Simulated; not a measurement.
Computed with an electronic-structure code, DFT PBE, scalar-relativistic, plane waves, PAW. All cells share a 420 eV cutoff and Γ-centred k meshes spaced about 0.3 Å⁻¹ or finer (0.25 for metals, 2π included). No spin polarisation in the final relaxations.

These are static total energies at zero pressure. All come from trial cells, and lower structures may exist.

Question: Order these relaxed structures of Mg7Se by energy, lowest first, with the energy over the lowest of them.
A.

Space group P-6m2 (No. 187). a = 6.246 Å, b = 6.246 Å, c = 5.301 Å, α = 90.00°, β = 90.00°, γ = 120.00°
| atom | site | symmetry | x | y | z |
| --- | --- | --- | --- | --- | --- |
| Mg | 3j | mm2 | 0.5014 | 0.0028 | 0.0000 |
| Mg | 3k | mm2 | 0.6663 | 0.8331 | 0.5000 |
| Mg | 1f | -6m2 | 0.6667 | 0.3333 | 0.5000 |
| Se | 1a | -6m2 | 0.0000 | 0.0000 | 0.0000 |

B.

Space group P-3m1 (No. 164). a = 3.504 Å, b = 3.504 Å, c = 18.220 Å, α = 90.00°, β = 90.00°, γ = 120.00°
| atom | site | symmetry | x | y | z |
| --- | --- | --- | --- | --- | --- |
| Mg | 2d | 3m. | 0.3333 | 0.6667 | 0.3637 |
| Mg | 1b | -3m. | 0.0000 | 0.0000 | 0.5000 |
| Mg | 2d | 3m. | 0.6667 | 0.3333 | 0.9063 |
| Mg | 2c | 3m. | 0.0000 | 0.0000 | 0.7711 |
| Se | 1a | -3m. | 0.0000 | 0.0000 | 0.0000 |

C.

Space group P4mm (No. 99). a = 6.380 Å, b = 6.380 Å, c = 4.630 Å, α = 90.00°, β = 90.00°, γ = 90.00°
```json
{"atom": "Mg", "site": "4d", "symmetry": "..m", "x": "0.2620", "y": "0.2620", "z": "0.0850"}
{"atom": "Mg", "site": "2c", "symmetry": "2mm.", "x": "0.5000", "y": "0.0000", "z": "0.5879"}
{"atom": "Mg", "site": "1b", "symmetry": "4mm", "x": "0.5000", "y": "0.5000", "z": "0.5923"}
{"atom": "Se", "site": "1a", "symmetry": "4mm", "x": "0.0000", "y": "0.0000", "z": "0.7864"}
```

D.

Space group Fm-3m (No. 225). a = 8.939 Å, b = 8.939 Å, c = 8.939 Å, α = 90.00°, β = 90.00°, γ = 90.00°
```tsv
atom	site	symmetry	x	y	z
Mg	24d	m.mm	0.2500	0.2500	0.0000
Mg	4b	m-3m	0.5000	0.0000	0.0000
Se	4a	m-3m	0.0000	0.0000	0.0000
```

Answer: D (0 meV/atom), B (14 meV/atom), C (27 meV/atom), A (38 meV/atom). Forms: D Fm-3m; B P-3m1; C P4mm; A P-6m2. Counting Mg atoms around Se (those within 1.25 times the shortest such distance or 1.15 times the sum of covalent radii; a plus sign parts nearer from farther groups; the shortest distance is added where it is long for a bond): D has Se 12 from 3.2 Å; B has Se 6; C has Se 4+4; A has Se 12 from 3.1 Å.

For metals, differences of a few meV/atom aren't resolved. With atoms moved at random, P4mm came back. The Fm-3m cell has imaginary phonons, to 44i cm⁻¹ on its k mesh, which in a cell without a gap can be an artefact. Without a clear test, and held by symmetry: P-3m1 and P-6m2.

Some candidate types were left out of the draw beforehand, so a known form may be missing.

Time and hardware: 8 of the runs behind this (PBE cell relaxation; inputs of 8 atoms) needed 8.9 to 95 s of wall time each (median 30 s), on one thread of Intel Xeon 6975P-C (Granite Rapids). Launch command: `dft run input.yaml --threads 1 --pin off --max-ram 2560MiB --backend cpu --events-out ev --progress --plain --runs-dir out`. The hosts were shared, so the times are rough. The program was a development build.
